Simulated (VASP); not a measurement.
## SiSnF2: single point with PBE+D3(BJ)

The system is SiSnF2, a slab with vacuum.

```
Si Sn F
1.0
     4.08250    0.00000    0.00000
    -2.04125    3.53555    0.00000
     0.00000    0.00000   32.00000
Si Sn F
1 1 2
Direct
  0.33333 0.66667 0.51302
  0.66667 0.33333 0.48698
  0.33333 0.66667 0.56552
  0.66667 0.33333 0.42573
```

The cell was built by a generator and needn't be a form met in nature.

```yaml
Program: VASP 6.6.1
Task: single point
Functional: PBE
Dispersion: D3(BJ)
Potentials_or_basis: VASP PAW PBE potentials, release 64 (Si, Sn_d, F)
Cutoff: 520 eV
k_mesh: 6 × 6 × 1
Occupations: gaussian, width 0.1 eV
Spin: no spin polarisation
```

The largest force is 1.103 eV/Å and the band gap on the k mesh is 0.33 eV, direct. The dispersion energy per atom is -0.101 eV and the ionisation potential of the upper face is 5.96 eV.

Forces on the atoms (eV/Å):
```
Si   0.000  0.000  1.071
Sn   0.000  0.000 -0.268
F    0.000  0.000 -1.103
F    0.000  0.000  0.300
```

Levels at points of the mesh, in eV from the valence-band top:
| k point | band 13 | band 14 | band 15 | band 16 | band 17 | band 18 | band 19 | band 20 |
| --- | --- | --- | --- | --- | --- | --- | --- | --- |
| (0.00, 0.00, 0.00) | -3.47 | -3.47 | 0.00 | 0.00 | 0.33 | 2.22 | 3.66 | 3.66 |
| (0.50, 0.00, 0.00) | -4.09 | -3.60 | -3.44 | -1.41 | 1.71 | 2.54 | 3.59 | 7.38 |

It took 3.3 min on 1 thread of AMD EPYC 7R13 Processor (Zen 3) (shared host), peak memory 0.49 GiB.

Caveat: spin-orbit coupling is left out, which moves the levels of the heavy elements. A hybrid or GW would open this gap; PBE tends to underestimate it.
